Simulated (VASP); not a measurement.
Wanted: the native input for a VASP 6.6.1 run.

- Task: single point
- Functional: r2SCAN
- Potentials or basis: VASP PAW PBE potentials, release 64 (B, N)
- Cutoff: 520 eV
- k mesh: 9 × 9 × 1
- Occupations: gaussian, width 0.1 eV
- Spin: no spin polarisation
- Dipole correction: yes
- Further INCAR settings: ALGO = Normal; EDIFF = 1e-07; NBANDS = 11

The system is BN, a slab with vacuum.

```
CELL_PARAMETERS angstrom
2.63044 0.00000 0.00000
-1.31522 2.27803 0.00000
0.00000 0.00000 28.00000
ATOMIC_POSITIONS crystal
B 0.33333 0.66667 0.50554
N 0.66667 0.33333 0.49446
```

The cell was built by a generator and needn't be a form met in nature.

These files were run (other wordings do the same):

POSCAR

```
BN
1.0
    2.6304372260      0.0000000000      0.0000000000
   -1.3152186130      2.2780254608      0.0000000000
    0.0000000000      0.0000000000     28.0000000000
B N
1 1
Direct
    0.3333333333      0.6666666667      0.5055357143
    0.6666666667      0.3333333333      0.4944642857
```

INCAR.step1

```
PREC     = Accurate       # precision mode
ENCUT    = 520            # plane-wave cutoff, eV
ISMEAR   = 0              # smearing method
SIGMA    = 0.1            # smearing width, eV
LREAL    = F              # projectors in reciprocal space
LASPH    = T              # aspherical terms in the spheres
NELM     = 80             # most SCF steps
LDIPOL   = T            
IDIPOL   = 3            
DIPOL    = 0.5 0.5 0.500
NBANDS   = 11             # bands
GGA      = PE             # functional
ALGO     = Normal         # electronic algorithm
EDIFF    = 1E-4           # SCF threshold, eV
LWAVE    = T              # write WAVECAR
LCHARG   = F              # write CHGCAR
```

INCAR.step2

```
PREC     = Accurate       # precision mode
ENCUT    = 520            # plane-wave cutoff, eV
EDIFF    = 1E-7           # SCF threshold, eV
ISMEAR   = 0              # smearing method
SIGMA    = 0.1            # smearing width, eV
LREAL    = F              # projectors in reciprocal space
LASPH    = T              # aspherical terms in the spheres
NELM     = 80             # most SCF steps
ALGO     = Normal         # electronic algorithm
ISIF     = 2              # what is computed and relaxed
LWAVE    = F              # write WAVECAR
LCHARG   = F              # write CHGCAR
LDIPOL   = T            
IDIPOL   = 3            
DIPOL    = 0.5 0.5 0.500
METAGGA  = R2SCAN         # meta-GGA
LMIXTAU  = T            
NBANDS   = 11             # bands
ISTART   = 1
```

KPOINTS

```
regular mesh
0
Gamma
  9 9 1
```

Potentials or basis: VASP PAW PBE potentials, release 64 (B, N).

Command:

```console
$ cat potpaw_PBE.64/B/POTCAR potpaw_PBE.64/N/POTCAR > POTCAR
$ cp INCAR.step1 INCAR
$ mpirun -np 1 vasp_std > vasp.out
$ cp INCAR.step2 INCAR
$ mpirun -np 1 vasp_std > vasp.out
```

Results of the run:

- Largest force: 4.682 eV/Å
- Band gap on the k mesh: 4.19 eV, indirect (least direct gap 4.40 eV)

Caveat: the PAW data sets were made with another functional, which shifts forces and pressure a little.

Wall time 120 s on 1 thread of Intel(R) Xeon(R) Platinum 8488C (Sapphire Rapids) (shared host), peak memory 0.29 GiB.
